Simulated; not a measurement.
An input and the part of its output that reports the observables at the nuclei.

The cell is a computed structure from the Materials Project (it need not be an observed phase) whose atoms were relaxed with PBE, the cell held.

```yaml
crystal:
  lattice:
    - [2.9975374441, 1.7306290503, 4.5772824668]
    - [-2.9975374441, 1.7306290503, 4.5772824668]
    - [0.0, -3.4612581005, 4.5772824668]
  atoms:
    - { symbol: Mg, position: [0.5, 0.5, 0.0] }
    - { symbol: Mg, position: [0.0, 0.5, 0.5] }
    - { symbol: Mg, position: [0.5, 0.0, 0.5] }
    - { symbol: V, position: [0.8759797637, 0.8759797637, 0.8759797637] }
    - { symbol: V, position: [0.1240202363, 0.1240202363, 0.1240202363] }
    - { symbol: O, position: [0.2376827315, 0.7730692117, 0.2376827315] }
    - { symbol: O, position: [0.7442931112, 0.7442931112, 0.7442931112] }
    - { symbol: O, position: [0.7623172685, 0.7623172685, 0.2269307883] }
    - { symbol: O, position: [0.2269307883, 0.7623172685, 0.7623172685] }
    - { symbol: O, position: [0.2376827315, 0.2376827315, 0.7730692117] }
    - { symbol: O, position: [0.7730692117, 0.2376827315, 0.2376827315] }
    - { symbol: O, position: [0.7623172685, 0.2269307883, 0.7623172685] }
    - { symbol: O, position: [0.2557068888, 0.2557068888, 0.2557068888] }
kpoints:
  mp_grid: { grid: [5, 5, 5] }
scf:
  occupations: { method: fermi_dirac, width: 0.02 }
hamiltonian:
  xc: r2scan
  pseudopotentials: { kind: paw }
output:
  forces: true
  stress: true
  populations: true
  efg:
    quadrupole_moments_barn: { Mg: 0.1994, V: -0.052, O: -0.02558 }
    contact_densities: true
  write_density: true
  write_potential: true
  elf: true
  volumetric_format: npy
```

```sh
dft run input.yaml --threads 1 --pin off --max-ram 2560MiB --backend cpu --events-out ev --progress --plain --runs-dir out
```

Of the output, the block on the nuclei alone is shown; the set-up, the SCF iterations, energies, forces and stress are cut. One atom of each set with nearly equal values is shown.

```
--- PAW observables at the nuclei: V_zz in 10²¹ V/m², potentials from the cell's mean, atoms counted from 1 ---
  atom   1  Mg V_zz =    -1.237216   η = 0.9452   by run symmetry: allowed   C_q = -5.9652 MHz
            electrostatic potential = -1103.627439 V   contact ρ = 7781.536027 e/Å³
  atom   4  V  V_zz =    +0.437243   η = 0.0000   by run symmetry: allowed   C_q = -0.5498 MHz
            electrostatic potential = -2686.343415 V   contact ρ = 65951.044548 e/Å³
  atom   6  O  V_zz =    +3.019470   η = 0.0873   by run symmetry: allowed   C_q = -1.8676 MHz
            electrostatic potential = -622.204849 V   contact ρ = 2153.094984 e/Å³
  atom   7  O  V_zz =    +4.134236   η = 0.0000   by run symmetry: allowed   C_q = -2.5571 MHz
            electrostatic potential = -622.100368 V   contact ρ = 2150.828644 e/Å³
```

The run took 39 s of wall time (39 s of CPU time) and 0.87 GiB at its peak, on 1 thread of Arm Neoverse V2 (aarch64; 32 cores open to the job, memory cap 2.5 GiB, no GPU), a shared host with a load of 0.7 a core.

The largest force is 0.3 eV/Å, so the atoms aren't at the calculated equilibrium and relaxing them would move these values.
